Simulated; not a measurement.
## Si started on a Ga site in wurtzite GaN, 96 atoms, charge +1

All numbers come from an electronic-structure code (PAW, plane waves, no spin–orbit coupling) at the single k point (¼, ¼, ¼) without its symmetry partners. The atoms were relaxed with PBEsol in a fixed cell; other functionals are single points on those atoms unless said otherwise. The valence top and gap of the host come from its small cell on a dense mesh, with the band extrema sought between the mesh points, lined up by the mean potential, PBEsol gap 1.87 eV, HSE06 gap 3.19 eV. The charge correction uses an assumed dielectric constant of 9.5.

Relaxed structure:

```
Ga N Si
1.0
     9.54824    0.00000    0.00000
     0.00000   11.02535    0.00000
     0.00000    0.00000   10.37124
Ga N Si
47 48 1
Direct
  0.16713 0.08346 0.25005
  0.16691 0.08308 0.75073
  0.00029 0.33274 0.24988
  0.00029 0.33291 0.75096
  0.50028 0.08309 0.24976
  0.50027 0.08284 0.75123
  0.33520 0.33412 0.24985
  0.33276 0.33292 0.74815
  0.16665 0.58350 0.24974
  0.16645 0.58361 0.75116
  0.00029 0.83379 0.25026
  0.00027 0.83377 0.75040
  0.83343 0.08347 0.25006
  0.83364 0.08312 0.75074
  0.66534 0.33412 0.24985
  0.66779 0.33293 0.74821
  0.50028 0.58161 0.24982
  0.50030 0.58406 0.74826
  0.33395 0.83309 0.25007
  0.33357 0.83338 0.75074
  0.83391 0.58351 0.24976
  0.83410 0.58359 0.75118
  0.66663 0.83311 0.25009
  0.66700 0.83341 0.75075
  0.00036 0.16632 0.50107
  0.00035 0.16635 0.00041
  0.33581 0.16656 0.50123
  0.33381 0.16710 0.00010
  0.16698 0.41818 0.50107
  0.16741 0.41652 0.00018
  0.00035 0.66786 0.50050
  0.00035 0.66713 0.00036
  0.66484 0.16655 0.50125
  0.66687 0.16710 0.00012
  0.50035 0.41660 0.99884
  0.33255 0.66492 0.50114
  0.33409 0.66623 0.00005
  0.16807 0.91681 0.50035
  0.16719 0.91661 0.00051
  0.83370 0.41821 0.50110
  0.83329 0.41652 0.00022
  0.66813 0.66497 0.50116
  0.66660 0.66624 0.00008
  0.50034 0.91575 0.50085
  0.50035 0.91639 0.00040
  0.83266 0.91685 0.50036
  0.83351 0.91661 0.00052
  0.00034 0.16640 0.18883
  0.00034 0.16658 0.68900
  0.33389 0.16795 0.18952
  0.33405 0.16672 0.68849
  0.16791 0.41607 0.18976
  0.16684 0.41682 0.68836
  0.00033 0.66682 0.18870
  0.00032 0.66678 0.68870
  0.66677 0.16794 0.18954
  0.66659 0.16674 0.68851
  0.50033 0.41658 0.18679
  0.50035 0.41659 0.67314
  0.33479 0.66576 0.18949
  0.33352 0.66621 0.68843
  0.16748 0.91669 0.18906
  0.16738 0.91670 0.68847
  0.83277 0.41607 0.18979
  0.83377 0.41678 0.68838
  0.66588 0.66577 0.18952
  0.66715 0.66623 0.68844
  0.50034 0.91671 0.18871
  0.50033 0.91655 0.68890
  0.83319 0.91670 0.18907
  0.83328 0.91675 0.68848
  0.16866 0.08519 0.43877
  0.16733 0.08349 0.93894
  0.00026 0.33338 0.43879
  0.00026 0.33340 0.93920
  0.50023 0.08279 0.43824
  0.50025 0.08339 0.93926
  0.34697 0.34023 0.44337
  0.33441 0.33384 0.93600
  0.16652 0.58328 0.43815
  0.16696 0.58316 0.93922
  0.00027 0.83461 0.43871
  0.00025 0.83362 0.93868
  0.83184 0.08521 0.43878
  0.83317 0.08350 0.93896
  0.65362 0.34020 0.44340
  0.66611 0.33383 0.93603
  0.50029 0.56947 0.44327
  0.50026 0.58225 0.93602
  0.33479 0.83088 0.43868
  0.33368 0.83281 0.93893
  0.83395 0.58331 0.43817
  0.83354 0.58317 0.93925
  0.66575 0.83093 0.43870
  0.66683 0.83282 0.93894
  0.50039 0.41664 0.50020
```

Chemical potentials μ are those of reference phases of the elements at zero temperature by the same functional (the usual solids, diamond for C, grey Sn, and the molecules H2, N2, O2, F2, Cl2, Br2 and S8).

| functional | E(defect) − E(host) − Σ nμ + q·E_VBM (eV) | monopole (eV) | alignment (eV) | formation energy at E_F = VBM (eV) | moment (μB) | wall time, shared host |
| --- | --- | --- | --- | --- | --- | --- |
| PBEsol | -2.81 | 0.21 | -0.04 | -2.64 | 0 (no spin) | 9.4 s on NVIDIA GB300 (relaxation) |
| HSE06 | -3.50 | 0.21 | -0.03 | -3.32 | 0 (no spin) | 52 s on NVIDIA GB300 |

HSE06 one-electron levels near the gap (the ten most localised at most), from the host's valence top, not corrected for the charge's images:

```tsv
level (eV)	spin	filling	atoms sharing it	element of the atom with most weight
-0.28	both	2.00	56.7	spread
-0.18	both	2.00	56.8	spread
```

All elements are taken at their own reference at once; growth conditions shift these energies, within the limits that competing phases set.

One k point and a cell of this size can leave errors of several tenths of an eV in such numbers.

The relaxed structure keeps Si on the Ga site, bonded to four N neighbours that have all moved inward. This is expected of a smaller cation forming short, strong, polar Si–N bonds. Si brings one valence electron more than Ga, so in the positive state the bonding states are filled and the surplus electron is gone. The listed levels fit this picture: they are spread over the cell like host valence states, with no localised defect state among them.

The negative formation energies, -2.64 eV in PBEsol and -3.32 eV in HSE06, apply to a Fermi level at the valence top, where giving up an electron gains most. The cost rises as the Fermi level moves up, but with these elemental references it is still about -0.8 eV in PBEsol and -0.1 eV in HSE06 at the conduction-band edge, the latter too close to zero for its sign to be settled given the errors of the cell and k point. The lower HSE06 value at the valence top probably reflects, at least in part, a deeper valence top. Si is well known as a shallow donor in GaN, but the positive state alone gives no ionisation energy, and competition from silicon nitride, which limits Si incorporation, is not included.
